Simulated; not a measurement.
**Y started on a Si site next to H started midway between two neighbours in β-Si3N4, 43 atoms, charge −1 (first site at 0.232, 0.406, 0.417 in fractions of the cell)**

All numbers come from an electronic-structure code (PAW, plane waves, no spin–orbit coupling) at the single k point (¼, ¼, ¼) without its symmetry partners. The atoms were relaxed with PBEsol in a fixed cell; other functionals are single points on those atoms unless said otherwise. The valence top and gap of the host come from its small cell on a dense mesh, with the band extrema sought between the mesh points, lined up by the mean potential, PBEsol gap 4.19 eV, HSE06 gap 5.76 eV. The charge correction uses an assumed dielectric constant of 8.

Cell: a = 7.625 Å, b = 7.625 Å, c = 8.731 Å, α = 90.00°, β = 90.00°, γ = 120.00°.

Nearest atoms after relaxation, from the placed atom (for vacancies from the middle of the vacant sites): N at 2.25 Å, N at 2.30 Å, N at 2.44 Å, N at 2.48 Å, N at 2.70 Å, N at 2.71 Å, Si at 2.80 Å, Si at 2.89 Å.

Chemical potentials μ are those of reference phases of the elements at zero temperature by the same functional (the usual solids, diamond for C, grey Sn, and the molecules H2, N2, O2, F2, Cl2, Br2 and S8).

| functional | E(defect) − E(host) − Σ nμ + q·E_VBM (eV) | monopole (eV) | alignment (eV) | formation energy at E_F = VBM (eV) | moment (μB) | wall time, shared host |
| --- | --- | --- | --- | --- | --- | --- |
| PBEsol | 4.87 | 0.33 | -0.60 | 4.60 | 1.0 | 31 s on NVIDIA H100 (relaxation) |
| HSE06 | 6.13 | 0.33 | -0.59 | 5.87 | 1.0 | 25 s on NVIDIA H100 |

HSE06 one-electron levels near the gap (the ten most localised at most), from the host's valence top, not corrected for the charge's images:

| level (eV) | spin | filling | atoms sharing it | element of the atom with most weight |
| --- | --- | --- | --- | --- |
| 3.96 | up | 1.00 | 4.2 | Y |
| 5.69 | down | 0.00 | 10.8 | Y |
| 5.72 | up | 0.00 | 6.4 | Y |
| 5.89 | down | 0.00 | 7.5 | Y |
| 5.93 | up | 0.00 | 15.7 | spread |

All elements are taken at their own reference at once; growth conditions shift these energies, within the limits that competing phases set.

One k point and a cell of this size can leave errors of several tenths of an eV in such numbers.
